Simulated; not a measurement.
AlP in the zincblende structure, relaxed with r2SCAN in a PAW code: it is cubic, F-43m (No. 216); conventional cell a = 5.479 Å, 20.55 Å³ an atom. Around Al lie 4 P at 2.37 Å; around P lie 4 Al at 2.37 Å. It was then strained (uniaxial along z, other directions held), atoms relaxed again within the symmetry left. Unstrained, HSE06 gives 2.285 eV (Γ → X, 6×6×6 mesh), and the band edges keep their places in every row. Only one sign of strain is shown, since it lowers the symmetry, and equivalent edge states can then move with another slope on the other side. Stress is positive in compression. The values are computed, spin-unpolarised, and not measurements.

Axes as in this cell:
```xyz
2
Lattice="0.0000 2.7393 2.7393 2.7393 0.0000 2.7393 2.7393 2.7393 0.0000" Properties=species:S:1:pos:R:3 pbc="T T T"
Al    0.0000    0.0000    0.0000
P     1.3696    1.3696    1.3696
```

| strain (%) | ε | ΔE_g, HSE06 (eV) | Δσ_zz, r2SCAN (GPa) |
| --- | --- | --- | --- |
| -4.0 | -0.0400 | -0.354 | +5.63 |
| -2.22 | -0.0222 | -0.196 | +3.09 |
| -2.0 | -0.0200 | -0.176 | +2.78 |
| -1.05 | -0.0105 | -0.092 | +1.45 |

(1) Fit ΔE_g = a x + b x² to these rows by least squares, with x = ε.

(2) Fit the change of σ_zz in the same way.

(3) Predict the withheld row at -3.0 % (x = -0.0300).

Results:

(1) The normal equations take Σx² = 2.603e-03, Σx³ = -8.410e-05, Σx⁴ = 2.975e-06, ΣxΔE = 2.300e-02 and Σx²ΔE = -7.435e-04, and give a = +8.76 eV, b = -2.2 eV; the largest residual is 0.000 eV.

(2) Δσ_zz = -137.2 x + (88) x² GPa. The slope, 137 GPa, is C₁₁ in these axes.

(3) ΔE_g ≈ +8.76 × (-0.0300) + (-2.2) × (-0.0300)² = -0.265 eV, and Δσ_zz ≈ +4.20 GPa. The runs give -0.265 eV and +4.20 GPa, off by 0.000 eV and 0.00 GPa.

Wall-clock times with 2 atoms in the input: r2SCAN single point (6 runs), 1.4 to 2.2 s each on 2 to 4 threads; HSE06 single point (6 runs), 9.2 to 19 s each on 2 to 4 threads, plus one NVIDIA H100 GPU for 4 of the runs. They ran on 2 to 4 threads of AMD EPYC 7R13 (Zen 3), where recorded, plus one NVIDIA H100 GPU for 4 of the runs. The times give a sense of scale, and aren't a controlled comparison. Some hosts were shared, so the times are rough. The program was a development build.
